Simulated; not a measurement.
The elements of this relaxed trial crystal are hidden behind letters.

```
lattice vectors (Å)
   2.4379    1.4075    4.4269
  -2.4379    1.4075    4.4269
   0.0000   -2.8151    4.4269
fractional positions
X 0.1597 0.1597 0.1597
X 0.8403 0.8403 0.8403
Z 0.5000 0.5000 0.5000
Z 0.3467 0.0000 0.6533
Z 0.6533 0.3467 0.0000
Z 0.0000 0.6533 0.3467
```

Computed with DFT PBE, scalar-relativistic, plane waves, PAW. The final run on the 6-atom cell used 420 eV, a Γ-centred 12×12×12 mesh, 0.10 eV smearing and no spin polarisation.

* Space group: R32 (No. 155)
* Conventional cell: a = 4.876 Å, c = 13.281 Å
* Volume per atom: 15.19 Å³
* Density: 13.96 g/cm³
* Energy over the elements: −0.14 eV/atom
* Gap on the 12×12×12 mesh of the 6-atom cell: 0 eV (a metal)

Energies are uncorrected and count from the elements' standard states at the same level.

Q: X is a d-block element of period 6 and Z is a d-block element of period 5. Which elements are they?

A: X = Ta, Z = Ru, so the formula is TaRu2. Density times volume gives a mean mass of 13.96 × 15.19/1.6605 = 127.7 u per atom, and this set has 127.7 u. Around Ta lie 9 Ru at 2.71–2.82 Å and 3 Ta at 2.82 Å; around Ru on a site of symmetry 32 lie 6 Ru at 2.73 Å and 6 Ta at 2.82 Å; Ru on a site of symmetry 2 is surrounded by 4 Ta at 2.71–2.80 Å, 6 Ru at 2.73–2.76 Å and 2 Ru at 2.93 Å. Other sets within the hints have nearly the same mass, so mass alone doesn't settle it; this one was computed.

Spin–orbit coupling, which can matter for Ta, is left out. A later test with randomly moved atoms came back to the same energy, though modes that don't fit the test's cell weren't probed.

Wall time of the runs with 6 atoms in the input, where recorded: PBE single point (2 runs), 7 to 36 s each; PBE cell relaxation (2 runs), 87 s to 3.3 min each. They ran on 4 threads of Intel Xeon at 2.5 GHz (Skylake/Cascade Lake). Launch command: `dft run input.yaml --threads 4 --pin off --max-ram 8192MiB --backend cpu --events-out ev --progress --plain --runs-dir out`. The times give a sense of scale, and aren't a controlled comparison. The hosts were shared, so the times are rough. The program was a development build.
